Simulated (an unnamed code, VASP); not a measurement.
**H4CN2O: VASP beside the unnamed code**

POSCAR

```
H4CN2O
1.0
    5.5780000000      0.0000000000      0.0000000000
    0.0000000000      5.5780000000      0.0000000000
    0.0000000000      0.0000000000      4.6860000000
H C N O
8 2 4 2
Direct
    0.2597041260      0.7597041260      0.2843051648
    0.7597041260      0.7402958740      0.7156948352
    0.7402958740      0.2402958740      0.2843051648
    0.2402958740      0.2597041260      0.7156948352
    0.1437056438      0.6437056438      0.9627846422
    0.6437056438      0.8562943562      0.0372153578
    0.8562943562      0.3562943562      0.9627846422
    0.3562943562      0.1437056438      0.0372153578
    0.0000000000      0.5000000000      0.3301673905
    0.5000000000      0.0000000000      0.6698326095
    0.1460228505      0.6460228505      0.1802960050
    0.6460228505      0.8539771495      0.8197039950
    0.8539771495      0.3539771495      0.1802960050
    0.3539771495      0.1460228505      0.8197039950
    0.0000000000      0.5000000000      0.6017007566
    0.5000000000      0.0000000000      0.3982992434
```

The input INCAR.step1:

```
SYSTEM = H4CN2O
PREC = Accurate
ENCUT = 520
ISMEAR = -1
SIGMA = 0.02
LREAL = Auto
LASPH = .TRUE.
NELM = 100
NBANDS = 38
GGA = PE
ALGO = Normal
EDIFF = 1E-4
LWAVE = .TRUE.
LCHARG = .FALSE.
```

File INCAR.step2:

```
SYSTEM = H4CN2O
PREC = Accurate
ENCUT = 520
EDIFF = 1E-8
ISMEAR = -1
SIGMA = 0.02
LREAL = Auto
LASPH = .TRUE.
NELM = 100
ALGO = Normal
ISIF = 2
LWAVE = .FALSE.
LCHARG = .FALSE.
METAGGA = R2SCAN
LMIXTAU = .TRUE.
LEFG = .TRUE.
NBANDS = 38
ISTART = 1
```

KPOINTS

```
regular mesh
0
G
  5 5 5
  0 0 0
```

Input for the unnamed code:

```yaml
crystal:
  lattice:
    - [5.578, 0.0, 0.0]
    - [0.0, 5.578, 0.0]
    - [0.0, 0.0, 4.686]
  atoms:
    - { symbol: H, position: [0.259704126, 0.759704126, 0.2843051648] }
    - { symbol: H, position: [0.759704126, 0.740295874, 0.7156948352] }
    - { symbol: H, position: [0.740295874, 0.240295874, 0.2843051648] }
    - { symbol: H, position: [0.240295874, 0.259704126, 0.7156948352] }
    - { symbol: H, position: [0.1437056438, 0.6437056438, 0.9627846422] }
    - { symbol: H, position: [0.6437056438, 0.8562943562, 0.0372153578] }
    - { symbol: H, position: [0.8562943562, 0.3562943562, 0.9627846422] }
    - { symbol: H, position: [0.3562943562, 0.1437056438, 0.0372153578] }
    - { symbol: C, position: [0.0, 0.5, 0.3301673905] }
    - { symbol: C, position: [0.5, 0.0, 0.6698326095] }
    - { symbol: "N", position: [0.1460228505, 0.6460228505, 0.180296005] }
    - { symbol: "N", position: [0.6460228505, 0.8539771495, 0.819703995] }
    - { symbol: "N", position: [0.8539771495, 0.3539771495, 0.180296005] }
    - { symbol: "N", position: [0.3539771495, 0.1460228505, 0.819703995] }
    - { symbol: O, position: [0.0, 0.5, 0.6017007566] }
    - { symbol: O, position: [0.5, 0.0, 0.3982992434] }
kpoints:
  mp_grid: { grid: [5, 5, 5] }
scf:
  occupations: { method: fermi_dirac, width: 0.02 }
hamiltonian:
  xc: r2scan
  pseudopotentials: { kind: paw }
output:
  forces: true
  stress: true
  populations: true
  efg:
    quadrupole_moments_barn: { H: 0.00285783, "N": 0.02044, O: -0.02558 }
    contact_densities: true
```

Alike in both runs: task electric field gradients; functional r2SCAN; k mesh 5 × 5 × 5; occupations fermi-dirac, width 0.02 eV; no spin polarisation.

```csv
,VASP,unnamed code
version,VASP 6.6.1,unnamed code
potentials or method,"VASP PAW PBE potentials, release 64 (H, C, N, O)","plane-wave PAW, scalar-relativistic"
plane-wave cutoff (eV),520,500
valence electrons in the cell,48,48
```

|  | VASP | unnamed code | unnamed code less VASP |
| --- | --- | --- | --- |
| gap on the k mesh at the Fermi level (eV) | 5.56 | 5.55 | -0.007 |
| pressure (GPa) | -2.0 | -2.4 | -0.42 |
| largest component of the traceless stress (GPa) | 0.92 | 1.83 | +0.907 |
| rms of the force components (eV/Å) | 0.124 | 0.193 | +0.0689 |
| Vzz of the field gradient on the site that differs most (V/Å²) | 38.2 | 28.4 | -9.77 |

Atom by atom the forces differ by 0.115 eV/Å (rms over components).

Caveats: the PAW data sets were made with another functional, which shifts forces and pressure a little (VASP); an odd mesh through Γ misses points on the zone boundary, where band edges often lie. r2SCAN opens gaps a little over a GGA but as a rule still falls short of measured ones.

How long it took:

|  | VASP | unnamed code |
| --- | --- | --- |
| wall time | not given | 36 s |
| run on | 1 core | 1 thread |
| processor | Intel Xeon Platinum 8259CL (Skylake/Cascade Lake) | not recorded |
| launch command | `mpirun -np 1 vasp_std > vasp.out` | `dft run input.yaml --threads 1 --pin off --max-ram 2560MiB --backend cpu --events-out ev --progress --plain --runs-dir out` |

Each time is that of a single run on a host shared with other jobs, which can slow it. A run may also have computed things that aren't shown. The unnamed code was a development build. These times show the scale of the cost.
